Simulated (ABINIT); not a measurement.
A run of ABINIT 10.8.3 (patched build) is set up as follows.

The input run.abi:

```
pp_dirpath "./"
pseudos "Sn.GGA_PBE-JTH.xml, S.GGA_PBE-JTH.xml"

structure "poscar:POSCAR"
natom 3

ecut 598.650497 eV
pawecutdg 44.0
pawxcdev 0

kptopt 1
ngkpt 7 7 7
nshiftk 1
shiftk 0.0 0.0 0.0

ixc 11

nband 17
occopt 3
tsmear 0.05 eV

nstep 100
tolvrs 1.0e-9

iomode 3
prtwf 0
prteig 0
prtebands 0
prtden 1
prtvha 1
prtvclmb 1
prtpot 1
```

Contents of POSCAR:

```
SnS2
1.0
    0.0000000000      3.2476400000      3.2476400000
    3.2476400000      0.0000000000      3.2476400000
    3.2476400000      3.2476400000      0.0000000000
Sn S
1 2
Direct
    0.0000000000      0.0000000000      0.0000000000  Sn
    0.2500000000      0.2500000000      0.2500000000  S
    0.7500000000      0.7500000000      0.7500000000  S
```

Potentials or basis: JTH PAW PBE v2.0.

Launch:

```sh
$ abinit run.abi > log 2>&1
```

**Question.** Estimate the pressure.

**Answer.** -0.1 GPa.

Cost: the PBE single point behind this (3 atoms in its input) took 30 s (wall time) on one thread of Arm Neoverse V1. The host was shared, so the time is rough.
